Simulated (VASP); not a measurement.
## A VASP 6.6.1 single-point calculation on GeSe

INCAR

```
LASPH = .TRUE.
NSW = 0
EDIFF = 1E-7
NBANDS = 17
ENCUT = 520
IBRION = -1
LREAL = .FALSE.
PREC = Accurate
ISIF = 2
LCHARG = .FALSE.
ISMEAR = 1
NELM = 97
LWAVE = .FALSE.
SIGMA = 0.005
GGA = PE
```

KPOINTS

```
KPOINTS created by Atomic Simulation Environment
0
Gamma
8 8 8
0 0 0
```

POSCAR

```
Ge Se
 1.0000000000000000
     0.0000000000000000    2.8108905653999998    2.8671083767000001
     2.8108905653999998    0.0000000000000000    2.8671083767000001
     2.8108905653999998    2.8108905653999998    0.0000000000000000
 Ge  Se
   1   1
Cartesian
  0.0000000000000000  0.0000000000000000  0.0000000000000000
  2.8108905653999998  2.8108905653999998  2.8671083767000001
```

The recommended PBE PAW datasets give the neutral cell 20 valence electrons.

Command

```
mpirun -np 1 vasp_std
```

Task: Predict the outcome of this run.

Result: It converged. Results: gap between bands v and c on the k mesh 0.08 eV; least direct gap on the k mesh 0.08 eV; pressure 0.2 GPa. Band v is the last that the valence electrons fill when counted band by band, and c is the next.

OSZICAR

```
N       E                     dE             d eps       ncg     rms          rms(c)
DAV:   1     0.119003705829E+03    0.11900E+03   -0.10152E+04  2154   0.245E+03
DAV:   2     0.591051972431E+01   -0.11309E+03   -0.10892E+03  2246   0.454E+02
DAV:   3    -0.817473291798E+01   -0.14085E+02   -0.13969E+02  2334   0.101E+02
DAV:   4    -0.853620430225E+01   -0.36147E+00   -0.36111E+00  2407   0.162E+01
DAV:   5    -0.854079426276E+01   -0.45900E-02   -0.45896E-02  2570   0.219E+00    0.297E+00
DAV:   6    -0.843825508940E+01    0.10254E+00   -0.28514E-01  2896   0.330E+00    0.184E+00
DAV:   7    -0.843994698222E+01   -0.16919E-02   -0.46099E-02  2289   0.104E+00    0.902E-01
DAV:   8    -0.844190090432E+01   -0.19539E-02   -0.55511E-03  2609   0.863E-01    0.885E-02
DAV:   9    -0.844183015747E+01    0.70747E-04   -0.71012E-04  2869   0.323E-01    0.411E-02
DAV:  10    -0.844186697215E+01   -0.36815E-04   -0.90425E-05  2433   0.761E-02    0.133E-02
DAV:  11    -0.844186859520E+01   -0.16231E-05   -0.22372E-05  2852   0.646E-02    0.278E-03
DAV:  12    -0.844186879835E+01   -0.20315E-06   -0.18556E-06  2626   0.140E-02    0.192E-03
DAV:  13    -0.844186859305E+01    0.20530E-06   -0.10799E-07  2033   0.457E-03    0.837E-04
DAV:  14    -0.844186851561E+01    0.77446E-07   -0.28981E-08  1287   0.139E-03
   1 F= -.84418685E+01 E0= -.84418693E+01  d E =0.226481E-05
```

On sound settings PBE gives a gap of 0.08 eV on its mesh and a pressure of 0.2 GPa for the intended cell.

Run time: the VASP run behind this (2 atoms in its input) took 47 s of wall time on one MPI rank of Intel Xeon Platinum 8488C. The host was shared with other jobs.
